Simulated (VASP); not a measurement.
# GaAs: transport in the constant relaxation-time approximation, by functional and spin-orbit coupling

GaAs, F-43m (no. 216), 2 atoms in the cell.

| Functional | Spin-orbit coupling | Variation | Dense mesh (KPOINTS_ELPH) | Electron mobility at 300 K (cm^2/(V s)) | Hole mobility at 300 K (cm^2/(V s)) | Electrons less holes for that mobility (10^18 cm^-3) | Holes less electrons for that mobility (10^18 cm^-3) | Seebeck coefficient under electron doping at 300 K (uV/K) | Time (s) |
|---|---|---|---|---|---|---|---|---|---|
| PBE | no | as recommended | 33 × 33 × 33 | 352 | 55 | 1.00 | 1.00 | -122 | 48 |
| PBEsol | no | as recommended | 33 × 33 × 33 | 350 | 56 | 1.00 | 1.00 | -117 | 50 |
| LDA | no | as recommended | 33 × 33 × 33 | 337 | 55 | 1.00 | 1.00 | -107 | 47 |
| r2SCAN | no | as recommended | 33 × 33 × 33 | 344 | 55 | 1.00 | 1.00 | -149 | 154 |
| PBE | no | the mesh of the spin-orbit run | 23 × 23 × 23 | 219 | 56 | 1.00 | 1.00 | -111 | 24 |
| PBE | no | range of temperatures, another relaxation time | 33 × 33 × 33 | 3524 | 546 | 1.00 | 1.00 | -122 | 60 |
| PBE | no | linear energy grid | 33 × 33 × 33 | 352 | 53 | 1.00 | 1.00 | -122 | 57 |
| PBE | no | carriers typed another way | 33 × 33 × 33 | 352 | 55 | 1.00 | 1.00 | -122 | 54 |
| PBE | yes | spin-orbit coupling on | 23 × 23 × 23 | 214 | 43 | 1.00 | 1.00 | -110 | 159 |

Limits: Conductivity, mobility and heat conductivity scale with the typed relaxation time, here the same at all temperatures, so the change of scattering with temperature is missing; convergence in the dense mesh isn't shown: a finer one can change the values by tens of percent, and electrons in a sharp valley severalfold; row 7: on the linear energy grid this version miscounts the few carriers of a semiconductor, so its mobilities here are the conductivity over the typed density.

## Input of the first row

INCAR:
```
ALGO = Normal
EDIFF = 1E-8
EFERMI = MIDGAP
ELPH_FERMI_NEDOS = 2001
ELPH_ISMEAR = -24
ELPH_MODE = TRANSPORT
ELPH_SCATTERING_APPROX = CRTA
ELPH_SELFEN_CARRIER_DEN = -1e20 -1e19 -1e18 -1e17 1e17 1e18 1e19 1e20
ELPH_SELFEN_TEMPS = 300 500 700 900
ENCUT = 380
GGA = PE
ISMEAR = 0
KPAR = 4
LASPH = True
LCHARG = False
LREAL = False
LWAVE = False
NELM = 100
PREC = Accurate
SIGMA = 0.01
TRANSPORT_NEDOS = 2001
TRANSPORT_RELAXATION_TIME = 1E-14
```

KPOINTS:
```
k-points
0
Gamma
  6 6 6
```

KPOINTS_ELPH:
```
Automatic mesh
0
Gamma
  33 33 33
  0 0 0
```

POSCAR:
```
GaAs
1.0
    0.0000000000      2.8268500000      2.8268500000
    2.8268500000      0.0000000000      2.8268500000
    2.8268500000      2.8268500000      0.0000000000
As Ga
1 1
Direct
    0.7500000000      0.7500000000      0.7500000000
    0.0000000000      0.0000000000      0.0000000000
```

Commands:
```
cat potpaw_PBE.64/As/POTCAR potpaw_PBE.64/Ga_d/POTCAR > POTCAR
mpirun -np 4 vasp_std > vasp.out
```

Changes of the last row against the first:
```
+ LSORBIT = True
+ GGA_COMPAT = False
+ MAGMOM = 6*0
- mpirun -np 4 vasp_std > vasp.out
+ mpirun -np 4 vasp_ncl > vasp.out
(KPOINTS_ELPH)
-  33 33 33
+  23 23 23
```

VASP 6.6.1 took 48 s on 4 cores (Intel Xeon 6975P-C (Granite Rapids)), a shared host.
